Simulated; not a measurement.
Theory: DFT PBE, scalar-relativistic, plane waves, PAW. All cells share a 420 eV cutoff and Γ-centred k meshes spaced at most about 0.3 Å⁻¹ (about 0.25 or finer for metals, 2π included). Spin is collinear in cells that carry moments; the others ran without spin or lost their moments.

Each guess is relaxed in cell and atoms at zero pressure, on a coarse mesh first where it starts far from rest and then on a converged one. The steps can't lower the symmetry of the start, but it can rise. Energies are static (0 K, no zero-point motion).

Two unrelaxed guesses for TePtS3:

A.

```yaml
crystal:
  lattice:
    - [3.40080, -3.44698, 0.00000]
    - [3.40080, 3.44698, 0.00000]
    - [0.00000, 0.00000, 4.56299]
  atoms:
    - { symbol: Te, position: [0.50000, 0.50000, 0.00000] }
    - { symbol: Pt, position: [0.00000, 0.00000, 0.50000] }
    - { symbol: S, position: [0.50000, 0.00000, 0.00000] }
    - { symbol: S, position: [0.00000, 0.50000, 0.00000] }
    - { symbol: S, position: [0.50000, 0.50000, 0.50000] }
```

B.

```yaml
crystal:
  lattice:
    - [5.27234, 0.00000, 0.00000]
    - [0.00000, 5.27234, 0.00000]
    - [0.00000, 0.00000, 5.27234]
  atoms:
    - { symbol: Te, position: [0.00000, 0.00000, 0.00000] }
    - { symbol: Pt, position: [0.50000, 0.50000, 0.50000] }
    - { symbol: S, position: [0.50000, 0.00000, 0.00000] }
    - { symbol: S, position: [0.00000, 0.50000, 0.00000] }
    - { symbol: S, position: [0.00000, 0.00000, 0.50000] }
```

**Question.** Do they relax into the same structure? If not, which is lower?

**Answer.** No. A ends lower, by 0.74 eV/atom. A: Cmmm at 21.4 Å³/atom → Cmmm at 26.1 Å³/atom; B: Pm-3m at 29.3 Å³/atom → Pm-3m (cubic perovskite type) at 25.1 Å³/atom. Counting S atoms around Pt and Te (those within 1.25 times the shortest such distance or 1.15 times the sum of covalent radii; the shortest distance is added where it is long for a bond), the end of A has Te 6, Pt 2 and the end of B has Te 6, Pt 12 from 3.5 Å. The end of A holds S–S chains (shortest 2.21 Å); in the end of B the shortest S–S distance is 3.54 Å. End of A. Conventional cell: a = 4.426 Å, b = 10.342 Å, c = 5.711 Å. Te has 6 S at 2.81–2.86 Å; Pt is surrounded by 2 S at 2.21 Å; S on a site of symmetry 2/m is surrounded by 2 S at 2.21 Å and 2 Te at 2.81 Å; 1 more site not described. End of B. Conventional cell: a = 5.008 Å. Around Te lie 6 S at 2.50 Å; Pt is surrounded by 12 S at 3.54 Å (long contacts); S is surrounded by 2 Te at 2.50 Å, 4 Pt at 3.54 Å and 8 S at 3.54 Å.

Ends held by symmetry can be saddle points. Neither end is the lowest form computed: that has space group P4mm (No. 99) and lies 278 meV/atom below the better end. Even the lowest of the cells shown lies +0.50 eV/atom against the elements. These runs have no spin–orbit coupling, which can matter for Pt and Te. The magnetic state reached may not be the lowest. Some candidate types were left out of the draw beforehand, so a known form may be missing.
